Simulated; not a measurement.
CdSe with oxygen replacing Se: Gradients around a point defect

Defect: oxygen replacing Se, neutral cell, 32 atoms; a supercell of CdSe (wurtzite type, P6_3mc) built from an entry of the Crystallography Open Database (COD), with the ions relaxed around the defect (PBE).

Space group P3m1 (No. 156); a = 8.6000, c = 14.0400 Å, γ = 120.00°.

```
site  Wyckoff  site symmetry       x       y       z
 Cd1       1a            3m.  0.0000  0.0000  0.0300
 Cd2       1a            3m.  0.0000  0.0000  0.5068
 Cd3       3d            .m.  0.9969  0.4985  0.0043
 Cd4       3d            .m.  0.0046  0.5023  0.4971
 Cd9       3d            .m.  0.1467  0.8533  0.2418
Cd10       3d            .m.  0.1664  0.8336  0.7584
Cd15       1c            3m.  0.6667  0.3333  0.2500
Cd16       1c            3m.  0.6667  0.3333  0.7456
   O       1a            3m.  0.0000  0.0000  0.1913
Se18       1a            3m.  0.0000  0.0000  0.6939
Se19       3d            .m.  0.0041  0.5021  0.1924
Se20       3d            .m.  0.0054  0.5027  0.6880
Se25       3d            .m.  0.1631  0.8369  0.4321
Se26       3d            .m.  0.1624  0.8376  0.9483
Se31       1c            3m.  0.6667  0.3333  0.4399
Se32       1c            3m.  0.6667  0.3333  0.9352
```

One atom of each set is listed.

The numbers come from a DFT calculation (r2SCAN, plane waves and PAW, scalar-relativistic, 500 eV cutoff, Γ-centred 3×3×2 k-points, Fermi–Dirac smearing 0.01 eV).

C_Q = eQV_zz/h, which is 24.18 MHz for Q = 1 b and V_zz = 10²¹ V/m²; η = (V_xx − V_yy)/V_zz.

Moments used: Q(17O) = -25.58 mb. A dash for C_Q marks nuclei without such a moment.

The last gradient column comes from a run on the pure host: its own cell of 4 atoms at the same lattice, r2SCAN, 9×9×5 k-points, ions relaxed with PBE. Small differences can come from the two k-meshes.

Q: List the sites by distance from the defect with their parameters.

A: The run is not spin-polarised.

```
site  atoms alike  distance (Å)  to the next image (Å)  V_zz (10²¹ V/m²)     η  C_Q (MHz)  V_zz (η) in the pure host
   O            1          0.00                   8.60             -0.88  0.00      0.545             Se 0.30 (0.00)
 Cd1            1          2.27                   8.89             -3.67  0.00          –                0.11 (0.00)
 Cd9            3          2.30                   6.83             -3.76  0.52          –                0.11 (0.00)
Se25            3          4.16                   7.42              4.54  0.25          –                0.30 (0.00)
Se26            3          4.18                   7.44              5.29  0.57          –                0.30 (0.00)
Se19            3          4.30                   4.30              7.69  0.43          –                0.30 (0.00)
 Cd2            1          4.43                   9.61             -1.68  0.00          –                0.11 (0.00)
Cd15            1          5.03                   5.03              1.43  0.00          –                0.11 (0.00)
 Cd3            3          5.04                   5.04              1.28  0.65          –                0.11 (0.00)
Se31            1          6.07                   6.07             -0.87  0.00          –                0.30 (0.00)
 Cd4            3          6.08                   6.08              1.19  0.29          –                0.11 (0.00)
Se32            1          6.13                   6.13              0.98  0.00          –                0.30 (0.00)
Cd16            1          7.99                   7.99              1.62  0.00          –                0.11 (0.00)
Se20            3          8.19                   8.19              2.11  0.03          –                0.30 (0.00)
```

The nearest sites are listed, then the nearest (where missing) and the farthest of each element: 14 of 16 sites, with |V_zz| up to 1.87 on the others.

Against the pure host, among the host's own atoms, the gradient tensor moves most on Se19 at 4.30 Å, by 7.84 along its most changed direction (V_zz from 0.30 to 7.69, now along another axis); on Se20, the farthest listed (8.19 Å), it moves by 1.85. On Cd9, Se19 and Cd3 the largest value lies along another axis than in the host, so the two V_zz can't be compared directly. On Cd1, Cd2 and Se31 the defect's part outweighs the host's, and V_zz turns sign along the same axis.

The impurity has 4 Cd at 2.27–2.30 Å.

The defect repeats with the cell of 32 atoms, so it feels its images. Se19, Cd15, Cd3, Se31, Cd4, Se32 and Cd16 and others lie about as near to a second image as to the first, so V_zz and η there (zeros too) aren't those beside a lone defect. The relaxation keeps the site symmetry 3m of the start, so the impurity can move only along its axis; a start off the site could end lower. Without spin–orbit coupling (the program notes it for Cd) the gradients can shift by some per cent, and by up to a factor of two as the program warns. With a gap of 0.7 eV on this mesh, small gradients can still move by 0.1 × 10²¹ V/m² or more as the k-mesh gets denser.

Cost: of two timed runs behind this (inputs of 4 to 32 atoms), the shorter took 88 s of wall time and the longer 3.2 min, on 1 to 4 threads of Arm Neoverse N1 or Arm Neoverse V1. Launch command of the longer: `dft run input.yaml --threads 4 --pin off --max-ram 8192MiB --backend cpu --events-out ev --progress --plain --runs-dir out`. The machines were shared with other jobs. The program was a development build.
